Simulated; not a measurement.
## P started on a Si site in diamond Si, 64 atoms, charge −1

Level of theory: DFT, PBEsol, PAW, plane waves.

Command:

```sh
dft run in.yaml --threads 8 --pin off --max-ram 118750MiB --runs-dir r --events-out ev --progress --plain --backend cuda --devices 0,
```

The input less its lattice and atoms (starting moments on atoms near the defect: 2 μB in all):

```yaml
crystal:
  symmetry: { detect: false }
kpoints:
  mp_grid: { grid: [1, 1, 1], shift: [0.25, 0.25, 0.25] }
hamiltonian:
  xc: pbesol
total_charge: -1
magnetization:
  spin_polarized: true
scf:
  occupations: { method: fermi_dirac, width: 0.01 }
relax:
  f_tol: 0.03
  max_steps: 80
  escape_saddle: false
  adjacent_minimum: "off"
output:
  forces: true
  eigenvalues: true
  populations: true
  charged_corrections: { epsilon: 11.7 }
```

Start:

```xyz
64
Lattice="10.8656 0.0000 0.0000 0.0000 10.8656 0.0000 0.0000 0.0000 10.8656" Properties=species:S:1:pos:R:3 pbc="T T T"
Si    0.0104    0.0228    0.0025
Si    0.0187    0.0362    5.4253
Si   10.8321    5.4145   10.8573
Si    0.0113    5.4348    5.4578
Si    5.4114    0.0396    0.0044
Si    5.4285   10.8374    5.4612
Si    5.4241    5.4382    0.0198
Si    1.3856    1.3324    1.3350
Si    1.3440    1.3546    6.7885
Si    1.3706    6.7833    1.3421
Si    1.3789    6.7867    6.8372
Si    6.7550    1.3427    1.3878
Si    6.7969    1.3602    6.7897
Si    6.8151    6.8163    1.3569
Si    6.8120    6.7863    6.7811
Si    2.7330    2.7310    0.0340
Si    2.7141    2.7482    5.4348
Si    2.7135    8.1746   10.8389
Si    2.6790    8.1582    5.4451
Si    8.1141    2.7300    0.0249
Si    8.1478    2.7201    5.4125
Si    8.1126    8.1545   10.8569
Si    8.1507    8.1429    5.4347
Si    4.0340    4.0634    1.3093
Si    4.0820    4.0768    6.7764
Si    4.0622    9.5146    1.3399
Si    4.0771    9.5023    6.7888
Si    9.4988    4.0525    1.3264
Si    9.5539    4.0641    6.8045
Si    9.5174    9.4937    1.3791
Si    9.5161    9.4642    6.7926
Si    2.7104   10.8645    2.7168
Si    2.6889    0.0235    8.1418
Si    2.7253    5.4477    2.7058
Si    2.7382    5.3908    8.1647
Si    8.1585   10.8620    2.7043
Si    8.1264    0.0340    8.1267
Si    8.1407    5.4145    2.7237
Si    8.1237    5.4541    8.1718
Si    4.1005    1.3506    4.0552
Si    4.1051    1.3602    9.5120
Si    4.0734    6.8266    4.1193
Si    4.0808    6.7630    9.4906
Si    9.4894    1.3650    4.0686
Si    9.5410    1.3690    9.5063
Si    9.5420    6.7745    4.0926
Si    9.4910    6.8236    9.5026
Si   10.8528    2.7192    2.7188
Si    0.0031    2.7462    8.1676
Si    0.0179    8.1870    2.7175
Si    0.0035    8.1591    8.1209
Si    5.4086    2.7103    2.7141
Si    5.4181    2.7219    8.1546
Si    5.3918    8.1373    2.7181
Si    5.4523    8.1470    8.1543
Si    1.3533    4.0910    4.0747
Si    1.3613    4.0969    9.4855
Si    1.3514    9.5384    4.0851
Si    1.3696    9.4618    9.5059
Si    6.7791    4.1001    4.0698
Si    6.7731    4.0830    9.5240
Si    6.7817    9.4955    4.0423
Si    6.7611    9.4850    9.4833
P     5.4801    5.4648    5.4190
```

Steps:

```json
{"step": "start", "energy less the first (eV)": "0.000", "largest force component (eV/Å)": "1.095"}
{"step": "1", "energy less the first (eV)": "-0.569", "largest force component (eV/Å)": "0.357"}
{"step": "2", "energy less the first (eV)": "-0.617", "largest force component (eV/Å)": "0.041"}
{"step": "3", "energy less the first (eV)": "-0.619", "largest force component (eV/Å)": "0.016"}
```

A structure on the way, about -0.57 eV from the start:

```
Si P
1.0
    10.86558    0.00000    0.00000
     0.00000   10.86558    0.00000
     0.00000    0.00000   10.86558
Si P
63 1
Direct
  0.99968 0.00024 0.00000
  0.99972 0.00035 0.49897
  0.99815 0.49949 0.99870
  0.00063 0.50000 0.50068
  0.49857 0.00067 0.99925
  0.50048 0.00010 0.50038
  0.50018 0.49964 0.00060
  0.12545 0.12475 0.12517
  0.12514 0.12547 0.62533
  0.12580 0.62582 0.12594
  0.12610 0.62641 0.62687
  0.62494 0.12581 0.12585
  0.62676 0.12554 0.62611
  0.62637 0.62625 0.12618
  0.62451 0.62392 0.62322
  0.25000 0.25111 0.00059
  0.25018 0.25120 0.49861
  0.24923 0.75077 0.99822
  0.25030 0.75060 0.50024
  0.74964 0.25092 0.00018
  0.74909 0.25190 0.50004
  0.74869 0.75054 0.99950
  0.74934 0.74906 0.49818
  0.37379 0.37411 0.12379
  0.37514 0.37349 0.62691
  0.37436 0.87440 0.12462
  0.37549 0.87635 0.62466
  0.87423 0.37467 0.12500
  0.87668 0.37469 0.62570
  0.87440 0.87541 0.12624
  0.87435 0.87317 0.62495
  0.24970 0.99904 0.24994
  0.24956 0.00051 0.74998
  0.25046 0.49921 0.25040
  0.25160 0.49998 0.75071
  0.74982 0.00031 0.25029
  0.75010 0.99980 0.74968
  0.75048 0.50025 0.25126
  0.74854 0.49858 0.74883
  0.37521 0.12501 0.37457
  0.37588 0.12666 0.87485
  0.37616 0.62838 0.37458
  0.37598 0.62512 0.87531
  0.87321 0.12704 0.37530
  0.87536 0.12546 0.87554
  0.87665 0.62499 0.37599
  0.87292 0.62630 0.87371
  0.99857 0.25029 0.25017
  0.99920 0.25053 0.75064
  0.99916 0.75133 0.25020
  0.99886 0.75080 0.74953
  0.49821 0.25011 0.25072
  0.50065 0.25052 0.75053
  0.50000 0.75137 0.25009
  0.49891 0.75001 0.74888
  0.12459 0.37514 0.37474
  0.12578 0.37568 0.87309
  0.12541 0.87487 0.37515
  0.12513 0.87427 0.87471
  0.62544 0.37678 0.37497
  0.62547 0.37514 0.87561
  0.62558 0.87559 0.37459
  0.62450 0.87380 0.87358
  0.49887 0.49980 0.49851
```

End:

```xyz
64
Lattice="10.8656 0.0000 0.0000 0.0000 10.8656 0.0000 0.0000 0.0000 10.8656" Properties=species:S:1:pos:R:3 pbc="T T T"
Si   10.8612   10.8648   10.8619
Si   10.8475   10.8535    5.4172
Si   10.8477    5.4216   10.8499
Si    0.0034    5.4380    5.4348
Si    5.4164   10.8534   10.8496
Si    5.4350    0.0073    5.4343
Si    5.4352    5.4376    0.0038
Si    1.3626    1.3675    1.3647
Si    1.3619    1.3668    6.7920
Si    1.3623    6.7963    1.3636
Si    1.3729    6.8075    6.8038
Si    6.7922    1.3671    1.3635
Si    6.8040    1.3761    6.8043
Si    6.8040    6.8076    1.3735
Si    6.7727    6.7767    6.7722
Si    2.7152    2.7213   10.8525
Si    2.7187    2.7233    5.4172
Si    2.7132    8.1523   10.8627
Si    2.7285    8.1577    5.4359
Si    8.1481    2.7177   10.8629
Si    8.1510    2.7345    5.4368
Si    8.1501    8.1557   10.8579
Si    8.1360    8.1410    5.4084
Si    4.0730    4.0768    1.3588
Si    4.0717    4.0731    6.8148
Si    4.0740    9.4981    1.3702
Si    4.0748    9.5203    6.7985
Si    9.4935    4.0775    1.3711
Si    9.5157    4.0787    6.7985
Si    9.5065    9.5113    1.3633
Si    9.4940    9.4983    6.7991
Si    2.7170   10.8565    2.7175
Si    2.7140    0.0012    8.1482
Si    2.7198    5.4217    2.7206
Si    2.7296    5.4400    8.1533
Si    8.1486    0.0018    2.7145
Si    8.1521   10.8614    8.1512
Si    8.1531    5.4404    2.7305
Si    8.1367    5.4129    8.1366
Si    4.0731    1.3620    4.0740
Si    4.0733    1.3745    9.4948
Si    4.0731    6.8183    4.0715
Si    4.0752    6.8024    9.5175
Si    9.4929    1.3755    4.0748
Si    9.5069    1.3670    9.5081
Si    9.5163    6.8025    4.0755
Si    9.4937    6.8044    9.4946
Si   10.8520    2.7209    2.7178
Si   10.8613    2.7175    8.1483
Si   10.8612    8.1521    2.7142
Si   10.8574    8.1552    8.1508
Si    5.4167    2.7238    2.7206
Si    5.4368    2.7320    8.1543
Si    5.4368    8.1583    2.7289
Si    5.4084    8.1406    8.1369
Si    1.3583    4.0773    4.0733
Si    1.3686    4.0784    9.4941
Si    1.3689    9.4985    4.0735
Si    1.3631    9.5115    9.5066
Si    6.8106    4.0779    4.0732
Si    6.7993    4.0784    9.5163
Si    6.7991    9.5210    4.0745
Si    6.7993    9.4995    9.4941
P     5.4069    5.4115    5.4076
```

Self-consistency was reached.

Time: 6.7 s of wall time on one NVIDIA GB300 with 8 processor threads, on a host shared with other runs; peak host memory 1.9 GiB.

(1) How much energy did the relaxation gain, and which atom moved most?

The moment started at 2 μB and ended at 0.0 μB; no other spin state is shown. The program warned that the state may not be the lowest. The one k point has no symmetry partners, which can distort the end along one axis.

Results:

(1) 0.62 eV in 3 steps, from a start with small random displacements; atom 64 (P) moved 0.09 Å, the median atom 0.04 Å (drift of the whole cell removed).
